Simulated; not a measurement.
The elements of this relaxed trial crystal are hidden behind letters.

```
lattice vectors (Å)
   4.9440    0.0000    0.0000
   0.0000    5.8217    0.0000
   0.0000    0.0000   10.5926
fractional positions
X 0.0000 0.0000 0.0832
X 0.0000 0.0000 0.7812
X 0.5000 0.5000 0.9168
X 0.5000 0.5000 0.2188
Z 0.0000 0.0000 0.4352
Z 0.5000 0.5000 0.5648
Q 0.5000 0.0000 0.2249
Q 0.5000 0.0000 0.6239
Q 0.5000 0.0000 0.9323
Q 0.0000 0.5000 0.0677
Q 0.0000 0.5000 0.3761
Q 0.0000 0.5000 0.7751
```

Level of theory: DFT PBE, scalar-relativistic, plane waves, PAW. Plane waves to 420 eV, an 8×6×4 mesh through Γ for the 12-atom cell and 0.10 eV Gaussian smearing; no spin polarisation.

| Quantity | Value |
| --- | --- |
| Space group | Pmmn (No. 59) |
| Conventional cell | a = 4.944 Å, b = 5.822 Å, c = 10.593 Å |
| Volume per atom | 25.41 Å³ |
| Density | 5.82 g/cm³ |
| Energy over the elements | +0.04 eV/atom |
| Gap on the 8×6×4 mesh of the 12-atom cell | 0 eV (a metal) |

Energies are uncorrected and count from the elements' standard states at the same level.

Problem. X is a p-block element of period 3, Z is a p-block element of period 5 and Q is a p-block element of period 5. Which elements are they?

Solution. X = Al, Z = In, Q = Sb, so the formula is Al2InSb3. Density times volume gives a mean mass of 5.82 × 25.41/1.6605 = 89.1 u per atom, and this set has 89.0 u. Al on its first site is surrounded by 6 Sb at 2.89–2.94 Å and 1 Al at 3.20 Å; around In lie 2 Sb at 2.98 Å and 4 Sb at 3.18–3.33 Å; Sb on its first site is surrounded by 4 Al at 2.89–2.91 Å, 1 Sb at 3.10 Å and 2 In at 3.33 Å; 3 more sites not described. Other sets within the hints have nearly the same mass, so mass alone doesn't settle it; this one was computed.

Spin–orbit coupling, which can matter for Sb, is left out. Symmetry constrained the relaxation, so the result can be a saddle point. Another cell of Al2InSb3 relaxed alike, in P3m1, lies 185 meV/atom lower, so this cell isn't the stable form at this level.

Wall time of the runs, where recorded: PBE single point (12 atoms), 67 s; PBE cell relaxation (3 runs, 6 to 12 atoms), 8.3 to 76 min each. They ran on one thread of Intel Xeon at 2.5 GHz (Skylake/Cascade Lake). Launch command: `dft run input.yaml --threads 1 --pin off --max-ram 2560MiB --backend cpu --events-out ev --progress --plain --runs-dir out`. The times give a sense of scale, and aren't a controlled comparison. The hosts were shared, so the times are rough. The program was a development build.
